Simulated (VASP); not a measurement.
## InSb (distorted CsCl): a PBEsol single-point calculation in VASP

INCAR

```
LASPH = .TRUE.
LCHARG = .TRUE.
LWAVE = .FALSE.
NBANDS = 16
NSW = 0
LELF = .TRUE.
SIGMA = 0.02
EDIFF = 1E-7
PREC = Accurate
ENCUT = 520
NELM = 120
ISIF = 2
IBRION = -1
GGA = PS
LREAL = .FALSE.
ISMEAR = -1
```

KPOINTS

```
KPOINTS created by Atomic Simulation Environment
0
Gamma
6 6 6
0 0 0
```

POSCAR

```
In Sb
 1.0000000000000000
     3.9805999999999999    0.0637000000000000    0.0312000000000000
     0.0637000000000000    3.8188000000000000   -0.0439000000000000
     0.0312000000000000   -0.0439000000000000    3.7545000000000002
 In  Sb
   1   1
Cartesian
  0.1511304600000000  0.1272685100000000  0.1603926400000000
  2.0473226800000002  1.9433636299999999  1.5921695200000001
```

VASP ran with the recommended PBE PAW datasets (18 valence electrons in the cell).

Command

```
mpirun -np 1 vasp_std
```

From OUTCAR

```
k-points           NKPTS =    112   k-points in BZ     NKDIM =    112   number of bands    NBANDS=     16

   NELECT =      18.0000    total number of electrons

   dimension x,y,z NGX =    30 NGY =   28 NGZ =   28
   dimension x,y,z NGXF=    60 NGYF=   56 NGZF=   56

  energy-cutoff  :      520.00
  volume of cell :       57.05
      direct lattice vectors                 reciprocal lattice vectors
     3.980600000  0.063700000  0.031200000     0.251302638 -0.004216461 -0.002137633
     0.063700000  3.818800000 -0.043900000    -0.004216461  0.261968314  0.003098139
     0.031200000 -0.043900000  3.754500000    -0.002137633  0.003098139  0.266401039

 k-points in reciprocal lattice and weights: KPOINTS created by Atomic Simulation Env
   0.00000000  0.00000000  0.00000000       0.005
   0.16666667  0.00000000 -0.00000000       0.009
   0.33333333  0.00000000 -0.00000000       0.009
   0.50000000  0.00000000 -0.00000000       0.005
  -0.00000000  0.16666667  0.00000000       0.009
   0.16666667  0.16666667 -0.00000000       0.009
   0.33333333  0.16666667  0.00000000       0.009
   0.50000000  0.16666667 -0.00000000       0.009
   ...

 E-fermi :   6.8097

 k-point     1 :       0.0000    0.0000    0.0000
  band No.  band energies     occupation
      1      -7.5550      2.00000
      2      -7.5202      2.00000
      3      -7.4532      2.00000
      4      -7.4390      2.00000
      5      -7.4341      2.00000
      6      -4.3295      2.00000
      7       4.5783      2.00000
      8       5.6672      2.00000
      9       6.3510      2.00000
     10       7.0482      0.00001
     11      10.4390      0.00000
     12      10.8366      0.00000
     13      14.5585      0.00000
     14      15.2270      0.00000
     15      15.9987      0.00000
     16      18.1789      0.00000

 k-point     2 :       0.1667    0.0000   -0.0000
  band No.  band energies     occupation
      1      -7.5518      2.00000
      2      -7.5041      2.00000
      3      -7.4628      2.00000
      4      -7.4456      2.00000
      5      -7.4344      2.00000
      6      -4.0971      2.00000
      7       2.8362      2.00000
      8       6.5708      1.99999
      9       6.7952      1.34767
     10       7.3397      0.00000
     11      10.8328      0.00000
     12      11.8033      0.00000
     13      13.3659      0.00000
     14      14.0291      0.00000
     15      14.7182      0.00000
     16      16.8162      0.00000

 k-point     3 :       0.3333    0.0000   -0.0000
  band No.  band energies     occupation
      1      -7.5471      2.00000
      2      -7.4856      2.00000
      3      -7.4676      2.00000
      4      -7.4594      2.00000
      5      -7.4333      2.00000
      6      -3.4725      2.00000
      7       0.8315      2.00000
      8       7.2678      0.00000
      9       7.6079      0.00000
     10       8.2284      0.00000
     11      11.0647      0.00000
     12      11.3980      0.00000
     13      11.8762      0.00000
     14      13.0093      0.00000
     15      14.8997      0.00000
     16      15.3916      0.00000

 k-point     4 :       0.5000    0.0000   -0.0000
  band No.  band energies     occupation
      1      -7.5451      2.00000
      2      -7.4941      2.00000
      3      -7.4678      2.00000
      4      -7.4507      2.00000
      5      -7.4324      2.00000
      6      -2.9746      2.00000
      7      -0.1561      2.00000
      8       7.7879      0.00000
      9       8.0522      0.00000
     10       9.3114      0.00000
     11       9.7831      0.00000
     12      10.7366      0.00000
     13      11.4733      0.00000
     14      12.5862      0.00000
     15      13.9196      0.00000
     16      18.9620      0.00000

 k-point     5 :      -0.0000    0.1667    0.0000
  band No.  band energies     occupation
      1      -7.5453      2.00000
      2      -7.5029      2.00000
      3      -7.4645      2.00000
      4      -7.4460      2.00000
      5      -7.4383      2.00000
      6      -4.0697      2.00000
      7       3.1933      2.00000
      8       5.9947      2.00000
      9       6.6562      1.99908
     10       7.3282      0.00000
     11      10.6457      0.00000
     12      12.3494      0.00000
     13      13.2767      0.00000
     14      13.9837      0.00000
     15      14.9613      0.00000
     16      17.1561      0.00000

 k-point     6 :       0.1667    0.1667   -0.0000
  band No.  band energies     occupation
      1      -7.5394      2.00000
      2      -7.4886      2.00000
      3      -7.4805      2.00000
      4      -7.4457      2.00000
      5      -7.4442      2.00000
      6      -3.8491      2.00000
      7       2.8528      2.00000
      8       4.7039      2.00000
      9       7.4020      0.00000
     10       8.2161      0.00000
     11      10.6232      0.00000
     12      11.7496      0.00000
     13      12.8325      0.00000
     14      14.3859      0.00000
     15      15.0193      0.00000
     16      16.6242      0.00000

 k-point     7 :       0.3333    0.1667    0.0000
  band No.  band energies     occupation
      1      -7.5321      2.00000
      2      -7.5084      2.00000
      3      -7.4622      2.00000
      4      -7.4542      2.00000
      5      -7.4414      2.00000
      6      -3.2333      2.00000
      7       1.1658      2.00000
      8       5.1351      2.00000
      9       7.9012      0.00000
     10       8.1802      0.00000
     11       9.8486      0.00000
     12      12.4050      0.00000
     13      13.1724      0.00000
     14      13.4940      0.00000
     15      15.5235      0.00000
     16      16.3730      0.00000

 k-point     8 :       0.5000    0.1667   -0.0000
  band No.  band energies     occupation
      1      -7.5304      2.00000
      2      -7.5190      2.00000
      3      -7.4679      2.00000
      4      -7.4446      2.00000
      5      -7.4348      2.00000
      6      -2.7182      2.00000
      7       0.1439      2.00000
      8       5.7073      2.00000
      9       7.3662      0.00000
     10       8.2777      0.00000
     11      10.8817      0.00000
     12      11.3257      0.00000
     13      12.4178      0.00000
     14      13.7443      0.00000
     15      15.5443      0.00000
     16      17.5940      0.00000

 k-point     9 :      -0.3333    0.1667   -0.0000
  band No.  band energies     occupation
      1      -7.5336      2.00000
      2      -7.5041      2.00000
      3      -7.4618      2.00000
      4      -7.4544      2.00000
      5      -7.4420      2.00000
      6      -3.1846      2.00000
      7       0.9974      2.00000
      8       4.9633      2.00000
      9       7.9440      0.00000
     10       8.7255      0.00000
     11       9.9733      0.00000
     12      12.4303      0.00000
     13      12.9579      0.00000
     14      13.5653      0.00000
     15      15.6441      0.00000
     16      16.1166      0.00000

 k-point    10 :      -0.1667    0.1667   -0.0000
  band No.  band energies     occupation
      1      -7.5399      2.00000
      2      -7.4915      2.00000
      3      -7.4733      2.00000
      4      -7.4480      2.00000
      5      -7.4432      2.00000
      6      -3.8201      2.00000
      7       2.5727      2.00000
      8       4.7724      2.00000
      9       7.4259      0.00000
     10       8.3177      0.00000
     11      11.2083      0.00000
     12      11.8546      0.00000
     13      13.0807      0.00000
     14      14.3373      0.00000
     15      14.5268      0.00000
     16      16.6181      0.00000

 k-point    11 :      -0.0000    0.3333    0.0000
  band No.  band energies     occupation
      1      -7.5360      2.00000
      2      -7.4902      2.00000
      3      -7.4679      2.00000
      4      -7.4563      2.00000
      5      -7.4372      2.00000
      6      -3.3619      2.00000
      7       1.1121      2.00000
      8       6.7864      1.52493
      9       7.4080      0.00000
     10       8.0705      0.00000
     11      10.7452      0.00000
     12      11.2188      0.00000
     13      11.5640      0.00000
     14      13.2486      0.00000
     15      15.0324      0.00000
     16      16.5395      0.00000

 k-point    12 :       0.1667    0.3333    0.0000
  band No.  band energies     occupation
      1      -7.5273      2.00000
      2      -7.5130      2.00000
      3      -7.4655      2.00000
      4      -7.4478      2.00000
      5      -7.4409      2.00000
      6      -3.1515      2.00000
      7       1.4066      2.00000
      8       4.7917      2.00000
      9       7.9317      0.00000
     10       7.9938      0.00000
     11       9.6782      0.00000
     12      12.0883      0.00000
     13      13.0040      0.00000
     14      13.7216      0.00000
     15      16.0361      0.00000
     16      16.5755      0.00000

 ...

  Total       -0.5780062     -0.6059772     -1.1878993      0.1606029      0.0416017      0.3559610
  in kB      -16.2337740    -17.0193605    -33.3631174      4.5106624      1.1684184      9.9974535
  external PRESSURE =     -22.2054173 kB  Pullay stress =       0.0000000 kB

 POSITION                                       TOTAL-FORCE (eV/Angst)
 -----------------------------------------------------------------------------------
      0.15113      0.12727      0.16039        -0.167122     -0.170976     -0.314760
      2.04732      1.94336      1.59217         0.167122      0.170976      0.314760
 -----------------------------------------------------------------------------------
    total drift:                               -0.000585     -0.000372     -0.000223

  FREE ENERGIE OF THE ION-ELECTRON SYSTEM (eV)
  ---------------------------------------------------
  free  energy   TOTEN  =        -7.2324545600 eV

  energy  without entropy=       -7.2305802481  energy(sigma->0) =       -7.23151740
```

```yaml
gap_between_bands_v_and_c_on_the_k_mesh: "-3.07 eV (bands overlap: a metal)"
least_direct_gap_on_the_k_mesh: 0.06 eV
pressure: -2.2 GPa
largest_force: 0.40 eV/Å
```

Band v is the last that the valence electrons fill when counted band by band, and c is the next.

The run took about 74 s on one core of a shared host (Intel Xeon Platinum 8488C) and held 0.24 GiB at most.
